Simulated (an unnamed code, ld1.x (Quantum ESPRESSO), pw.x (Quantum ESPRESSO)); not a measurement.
**Cu (Z = 29) (bcc): variants of one PAW potential in the solid**

```json
{
  "Element": "copper (Cu)",
  "Generator": "ld1.x (Quantum ESPRESSO) 7.5",
  "Type": "PAW",
  "Functional": "PBE",
  "Relativity": "scalar-relativistic",
  "Frozen core": "[Ar]",
  "Valence charge": "11",
  "Reference configuration": "3d8 4s0 4p0 (charge +3)",
  "Partial waves": "4s (bound, empty): rcut 1.50, rcutus 1.90 bohr; 4s channel at -2 Ry: rcut 1.50, rcutus 1.90 bohr; 4p (bound, empty): rcut 1.70, rcutus 2.25 bohr; 4p channel at -0.05 Ry: rcut 1.70, rcutus 2.25 bohr; 3d (bound): rcut 1.10, rcutus 1.50 bohr; 3d channel at -2.85 Ry: rcut 1.10, rcutus 1.50 bohr",
  "Local potential": "all-electron potential smoothed inside 1.60 bohr (lloc = -1)",
  "Core correction": "none",
  "Augmentation charge": "BESSEL, radius 1.25 bohr"
}
```

Crystal test: bcc Cu in pw.x 7.5, no spin, 16³ k-points, Fermi–Dirac smearing 0.01 Ry, cutoffs set for each file from its atomic test. The reference is all-electron LAPW (unnamed code) with the same functional, mesh and smearing; V0 and B0 come from Birch–Murnaghan fits to the pressures at five volumes. Errors are pseudo minus all-electron; Δ is the rms difference of the E(V) curves that follow from these fits, minima aligned, over ±6 % about the mean V0. Mesh and smearing are coarse, so the numbers serve the comparison and aren't converged zero-temperature values; the lattice is a test structure that the element need not adopt.

All-electron: a0 = 2.885 Å (V0 = 12.01 Å³/atom), B0 = 138.4 GPa.

Base: This is a poor potential for the solid. Atomic configuration tests: test run stopped at test 1 of 7 (negative rho).

2 further variants are left out: they gave no file fit for a test, a broken result, the same result as the base, or pressures whose basis-set error rivals the error shown.

A dash in a converged row means that the minimum lies outside the volumes sampled.

```csv
change,cutoffs (Ry),pw.x,a0 (Å),a0 error (%),B0 error (%),Δ (meV/atom),mean pressure error (GPa)
base,100/800,converged,2.845,-1.39,+19.2,16.2,-6.25
"all radii scaled by about 0.89 (s 1.70, p 2.00, d 1.34 bohr, rcut 1.34/1.52/0.98); local potential all-electron potential smoothed inside 1.42 bohr (lloc = -1); augmentation BESSEL, radius 1.12 bohr",135/900,converged; bound ghost,–,–,–,–,-8.18
"all radii scaled by about 1.08 (s 2.04, p 2.42, d 1.62 bohr, rcut 1.62/1.82/1.18); local potential all-electron potential smoothed inside 1.72 bohr (lloc = -1); augmentation BESSEL, radius 1.34 bohr",85/680,converged,2.860,-0.88,+13.6,10.0,-3.85
"all radii scaled by about 1.39 (s 2.64, p 3.12, d 2.08 bohr, rcut 2.08/2.36/1.52); local potential all-electron potential smoothed inside 2.22 bohr (lloc = -1); augmentation BESSEL, radius 1.74 bohr",50/400,failed (cdiaghg: S matrix not positive definite),–,–,–,–,–
```

Cost: 4 of the runs behind this needed 0.85 to 0.87 s of wall time each, on one thread of Arm Neoverse V2. The machines were shared with other jobs.
